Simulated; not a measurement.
## Te2Pb5Se3 and its competing phases

Theory: DFT PBE, scalar-relativistic, plane waves, PAW. Settings: cutoff 420 eV, Γ-centred meshes spaced at most about 0.3 Å⁻¹ (2π included), Gaussian smearing. No spin polarisation.

The zero of energy is the elements' standard structures at the same level; no fitted shifts are applied.

Temperature and zero-point effects are left out. These runs have no spin–orbit coupling, which can matter for Pb and Te. The reference forms of Se and Te are held partly by dispersion forces, which this level lacks.

The competitors are the elements and 6 reference phases of this chemical system (from databases or known types: PbSe, Te3Se, TePb, TePb2Se, TeSe, TeSe2), relaxed at the same level; other known phases may be missing.

The candidate was reached from: Te and Se ordered on rock salt sites.

```
Te Pb Se
1.0
    -2.25401    2.25401   15.90375
     2.25401   -2.25401   15.90375
     2.25401    2.25401  -15.90375
Te Pb Se
2 5 3
Cartesian
  0.0000 0.0000 28.5783
  0.0000 0.0000 3.2292
  0.0000 0.0000 25.3143
  0.0000 0.0000 12.7464
  0.0000 0.0000 0.0000
  0.0000 0.0000 19.0611
  0.0000 0.0000 6.4932
  0.0000 0.0000 15.9037
  0.0000 0.0000 22.2581
  0.0000 0.0000 9.5494
```

Q: Into what would it decompose?

A: Its formation energy is -0.476 eV/atom. The lowest competing mixture at this composition is this:

```json
{"phase": "PbSe", "space group": "Fm-3m (No. 225)", "source": "Materials Project", "share of atoms": "0.6000", "ΔE_f (eV/atom)": "-0.565"}
{"phase": "TePb", "space group": "Fm-3m (No. 225)", "source": "textbook type", "share of atoms": "0.4000", "ΔE_f (eV/atom)": "-0.408"}
```

The mixture lies at -0.502 eV/atom, and the candidate lies 26 meV/atom above it. The candidate matches no cell in the subsets of the Crystallography Open Database and the Materials Project at hand. Such a margin is small enough for a metastable phase. Whether it is a true minimum wasn't tested by phonons.
